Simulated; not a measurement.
Space group Pnma (No. 62). a = 7.299 Å, b = 2.805 Å, c = 8.182 Å, α = 90.00°, β = 90.00°, γ = 90.00°
| atom | site | symmetry | x | y | z |
| --- | --- | --- | --- | --- | --- |
| Si | 4c | .m. | 0.1242 | 0.7500 | 0.9473 |
| Si | 4c | .m. | 0.0942 | 0.2500 | 0.6016 |
| N | 4c | .m. | 0.1056 | 0.7500 | 0.7358 |

Equation of state of this Si2N structure (not necessarily the ground state), with shape and atoms relaxed at each volume where symmetry leaves them free. It has no gap at any of these volumes. The calculation used DFT PBE, scalar-relativistic, plane waves, PAW.

Cutoff 420 eV; k points 4×12×4 on the computed 12-atom cell (Γ-centred); Gaussian smearing, width 0.10 eV; no spin polarisation.

```csv
V (Å³/atom),E − E(largest V) (meV/atom),P (GPa)
12.283,43.38,16.98
12.702,5.95,11.78
13.121,-18.78,7.28
13.539,-32.61,3.39
13.958,-37.00,0.01
14.377,-33.23,-2.87
14.796,-22.59,-5.25
15.354,0.00,-7.63
```

Q: Fit a third-order Birch–Murnaghan equation, E = E0 + (9V0B0/16)·[(x − 1)³B0' + (x − 1)²(6 − 4x)] with x = (V0/V)^(2/3), to E(V).

A: V0 = 13.97 Å³/atom, B0 = 101 GPa, B0' = 4.3.

The cell was found from a proposed guess, not taken from experiment.

Cost: of two of the runs behind this (inputs of 12 atoms; 1 unconverged or failed), the shorter lasted 30 s of wall time and the longer 75 s, on one thread of AMD EPYC 9R45 (Zen 5). The hosts were shared with other jobs. The program was a development build.
